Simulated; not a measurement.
# BP: band gap under strain

Aim: follow the gap of BP in the zincblende structure through these states: +3.8 % biaxial strain in x and y, z held; +2.6 % shear in the xy plane; +4.5 % biaxial strain in x and y, free along z. The table at the end shows which levels were run.

The runs shown are made with an electronic-structure code. PAW datasets, plane waves. Spin-unpolarised throughout; all numbers are computed.

## Step 1: The system as given

The unstrained cell was relaxed with r2SCAN; in each strained cell the atoms were relaxed again with r2SCAN. Names of k-points are those of the unstrained zone, where strain can split equivalent points. First state: +3.8 % biaxial strain in x and y, z held.

Space group I-4m2 (No. 119), tetragonal; conventional cell a = 3.331 Å, c = 4.537 Å, 12.58 Å³ an atom. B has 4 P at 2.01 Å; P has 4 B at 2.01 Å.

The structure in full:

```cif
data_structure
_symmetry_space_group_name_H-M 'I-4m2'
_symmetry_Int_Tables_number 119
_cell_length_a 3.3307
_cell_length_b 3.3307
_cell_length_c 4.5366
_cell_angle_alpha 90.000
_cell_angle_beta 90.000
_cell_angle_gamma 90.000
_cell_volume 50.33
loop_
_atom_site_label
_atom_site_type_symbol
_atom_site_symmetry_multiplicity
_atom_site_Wyckoff_symbol
_atom_site_fract_x
_atom_site_fract_y
_atom_site_fract_z
_atom_site_occupancy
B1 B 2 a 0.00000 0.00000 0.00000 1
P1 P 2 c 0.00000 0.50000 0.25000 1
```

## Step 2: +3.8 % biaxial strain in x and y, z held: PBE

File input.yaml:

```yaml
crystal:
  lattice:
    - [0.0, 2.3551921746, 2.268315684]
    - [2.3551921746, 0.0, 2.268315684]
    - [2.3551921746, 2.3551921746, 0.0]
  atoms:
    - { symbol: B, position: [0.0, 0.0, 0.0] }
    - { symbol: P, position: [0.25, 0.25, 0.25] }
kpoints:
  mp_grid: { grid: [10, 10, 10] }
  band_path:
    path:
      - [0.0, 0.0, 0.0]
      - [-0.5, -0.5, 0.0]
      - [-0.375, -0.375, 0.25]
      - [-0.375, 0.0, 0.375]
      - [0.0, 0.0, 0.5]
      - [-0.5, -0.25, 0.25]
      - [0.403646, 0.403646, 0.0]
    npoints: 1
hamiltonian:
  xc: pbe
scf:
  occupations: { method: fermi_dirac, width: 0.02 }
  n_extra_bands: 4
output:
  forces: true
  stress: true
  eigenvalues: true
  write_density: true
  write_potential: true
  elf: true
  volumetric_format: npy
```

Run with:

```console
> dft run input.yaml --threads 4 --pin off --max-ram 3686MiB --backend cpu --events-out ev --progress --plain --runs-dir out
```

After this run come: +3.8 % biaxial strain in x and y, z held: r2SCAN; +3.8 % biaxial strain in x and y, z held: HSE06; +2.6 % shear in the xy plane: PBE; +2.6 % shear in the xy plane: r2SCAN; +2.6 % shear in the xy plane: HSE06; +4.5 % biaxial strain in x and y, free along z: PBE; +4.5 % biaxial strain in x and y, free along z: r2SCAN; +4.5 % biaxial strain in x and y, free along z: HSE06.

Q: Predict the outcome of this session.

As calculated:

Least gap in eV (negative: overlap):

```
                                         state   PBE  r2SCAN  HSE06
      +3.8 % biaxial strain in x and y, z held  0.80    0.94   1.50
                  +2.6 % shear in the xy plane  1.05    1.22   1.77
+4.5 % biaxial strain in x and y, free along z  0.45    0.57   1.13
```

In words: Where both were run, the HSE06 gap lies +0.68 to +0.72 eV from PBE's, each on its own k points. In PBE the gap is least under +4.5 % biaxial strain in x and y, free along z (0.45 eV) and largest under +2.6 % shear in the xy plane (1.05 eV).

Wall-clock times with 2 atoms in the input: PBE single point (3 runs), 0.61 to 0.94 s each; r2SCAN single point (3 runs), 1.1 to 1.5 s each; HSE06 single point (3 runs), 7.4 to 8 s each. They ran on 4 threads (processor not recorded). Each time covers all that its run computed. The program was a development build.
